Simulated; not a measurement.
**CaWO4 (Fergusonite): a single-point run**

Aim: the field gradients at the nuclei of CaWO4 (Fergusonite), from a sound single-point run.

Method: DFT, PBE, plane-wave PAW, default files, scalar-relativistic (as first typed).

## 1. Starting point

Symmetry: C2/c, No. 15, monoclinic system. The conventional cell has a = 7.171 Å, b = 10.851 Å, c = 5.069 Å, α = 90.00°, β = 134.89°, γ = 90.00°. Around Ca (site symmetry 2) lie 8 O at 2.33 to 2.34 Å. Around W (site symmetry 2) lie 4 O at 1.79 Å. O (site symmetry 1) has 1 W at 1.79 Å and 2 Ca at 2.34 Å as nearest neighbours. O (site symmetry 1) has 1 W at 1.79 Å and 2 Ca at 2.33 to 2.34 Å as nearest neighbours.

Cell or atoms stand a little off a more symmetric structure (I4_1/a at a tolerance of 0.3 Å), so results at this geometry aren't those of that ideal crystal.

As a file:

```xyz
12
Lattice="3.5857 -5.4255 0.0000 3.5857 5.4255 0.0000 -3.5772 0.0000 3.5914" Properties=species:S:1:pos:R:3 pbc="T T T"
Ca    0.9028    1.3577    2.6936
Ca    2.6914   -1.3577    0.8979
W     0.9028   -4.0706    2.6936
W     2.6914    4.0706    0.8979
O     0.5840   -0.3756    1.1544
O     4.7989   -0.3756    0.6413
O     3.0103    0.3756    2.4370
O    -1.2047    0.3756    2.9501
O     1.1604   -3.0903    1.2165
O     4.2224   -3.0903    0.5792
O     2.4338    3.0903    2.3749
O    -0.6282    3.0903    3.0122
```

## 2. The calculation

Input file input.yaml:

```yaml
crystal:
  lattice:
    - [3.5857185272, -5.4255, 0.0]
    - [3.5857185272, 5.4255, 0.0]
    - [-3.5772265054, 0.0, 3.5914080149]
  atoms:
    - { symbol: Ca, position: [0.3748813164, 0.6251186836, 0.75] }
    - { symbol: Ca, position: [0.6251186836, 0.3748813164, 0.25] }
    - { symbol: W, position: [0.8751340621, 0.1248659379, 0.75] }
    - { symbol: W, position: [0.1248659379, 0.8751340621, 0.25] }
    - { symbol: O, position: [0.2763771682, 0.207140675, 0.3214233297] }
    - { symbol: O, position: [0.792859325, 0.7236228318, 0.1785766703] }
    - { symbol: O, position: [0.7236228318, 0.792859325, 0.6785766703] }
    - { symbol: O, position: [0.207140675, 0.2763771682, 0.8214233297] }
    - { symbol: O, position: [0.6155649831, 0.0459771953, 0.3387321891] }
    - { symbol: O, position: [0.9540228047, 0.3844350169, 0.1612678109] }
    - { symbol: O, position: [0.3844350169, 0.9540228047, 0.6612678109] }
    - { symbol: O, position: [0.0459771953, 0.6155649831, 0.8387321891] }
kpoints:
  mp_grid: { grid: [5, 5, 6] }
scf:
  occupations: { method: fermi_dirac, width: 0.02 }
  max_iter: 100
hamiltonian:
  xc: pbe
  pseudopotentials: { kind: paw }
output:
  forces: true
  stress: true
  populations: true
  efg:
    quadrupole_moments_barn: { Ca: -0.0408, O: -0.02558 }
    contact_densities: true
magnetization:
  spin_polarized: true
  initial_magnetization: 7
```

On the command line:

```sh
$ dft run input.yaml --threads 1 --pin off --max-ram 3072MiB --backend cpu --events-out ev --progress --plain --runs-dir out
```

What happens when this is run?

This run ends as converged, with warnings (gradients without spin orbit, seeded moment not kept). It gives a pressure of 15 GPa, which is large; a structure far from rest gives such values too, whatever the setting.

The suspect setting: magnetization.spin_polarized is true; magnetization.initial_magnetization is 7; magnetization.noncollinear is missing; magnetization.spin_orbit is missing. The typed moment seeds the first density and isn't held; the loop moved away from it. The run ends with a total moment of 0.00 μB.

Run again and compare: delete magnetization.spin_polarized and magnetization.initial_magnetization (the default then holds) and set magnetization.noncollinear to true and magnetization.spin_orbit to true.

Time and hardware: of two timed runs behind this (inputs of 12 atoms), the shorter took 78 s of wall time and the longer 5.2 min, on one thread of Arm Neoverse V2. The hosts were shared, and the program was a development build.
